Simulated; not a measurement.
**Na3PaF8 at a changed volume: ²³¹Pa NMR of the central transition**

Cell: a structure deposited in the COD, relaxed with PBE at fixed cell and then changed (volume scaled by 0.97).

Space group I4/mmm (No. 139); a = 5.4375, c = 10.8592 Å.

```
site  Wyckoff  site symmetry       x       y       z
 Na1       4d           -4m2  0.0000  0.5000  0.2500
 Na3       2b          4/mmm  0.0000  0.0000  0.5000
  Pa       2a          4/mmm  0.0000  0.0000  0.0000
   F      16m            ..m  0.2331  0.2331  0.1169
```

One atom of each set is listed; the run and its k-mesh use a cell of 12 atoms with edges of 6.65, 6.65, 6.65 Å.

Method: Kohn–Sham DFT, PBE, plane waves and PAW, scalar-relativistic, 420 eV cutoff, Γ-centred 6×6×6 k-points, Fermi–Dirac smearing 0.02 eV.

²³¹Pa has I = 3/2 and Q = -1720 mb (Pyykkö 2018); at 18.8 T its Larmor frequency is ν₀ = 192.0 MHz (from the bare nuclear moment; shielding lowers the observed one by a per cent or two). Only the quadrupole interaction is simulated: positions count from each site's isotropic chemical shift, and shift anisotropy, dipolar and J coupling are left out.

(1) Simulate the second-order pattern (static powder, Gaussian broadening 10 kHz) of site Pa (8 F at 2.20 Å).

Answers

(1) The calculation gives C_Q = 23.3 MHz and η = 0.00, so ν_Q = 11.7 MHz and the centre of gravity lies at -369 ppm (-70.8 kHz).

(offset (kHz), height): (-260.2, 0), (-249.5, 1), (-238.8, 66), (-228.1, 100), (-217.4, 61), (-206.7, 49), (-196.0, 41), (-185.3, 37), (-174.7, 34), (-164.0, 32), (-153.3, 30), (-142.6, 29), (-131.9, 28), (-121.2, 27), (-110.5, 26), (-99.8, 26), (-89.1, 25), (-78.4, 24), (-67.7, 24), (-57.0, 24), (-46.3, 24), (-35.6, 24), (-24.9, 23), (-14.2, 24), (-3.5, 23), (7.2, 19), (17.9, 19), (28.6, 20), (39.3, 21), (50.0, 21), (60.7, 23), (71.4, 24), (82.1, 26), (92.8, 29), (103.5, 34), (114.2, 43), (124.9, 71), (135.6, 47), (146.2, 1), (156.9, 0)

An axis of threefold or higher order runs through Pa, so V_zz lies along it and η is zero.

Spin–orbit coupling is left out, which shifts gradients on Pa by tens of per cent. The atoms aren't relaxed in the changed cell (largest force 0.4 eV/Å).

Timing: a run of the calculation behind this (12 atoms in its input) needed 20 s of wall time on one thread of Intel Xeon Platinum 8488C (Sapphire Rapids). Launch command: `dft run input.yaml --threads 1 --pin off --max-ram 3072MiB --backend cpu --events-out ev --progress --plain --runs-dir out`. The host was shared, and the program was a development build.
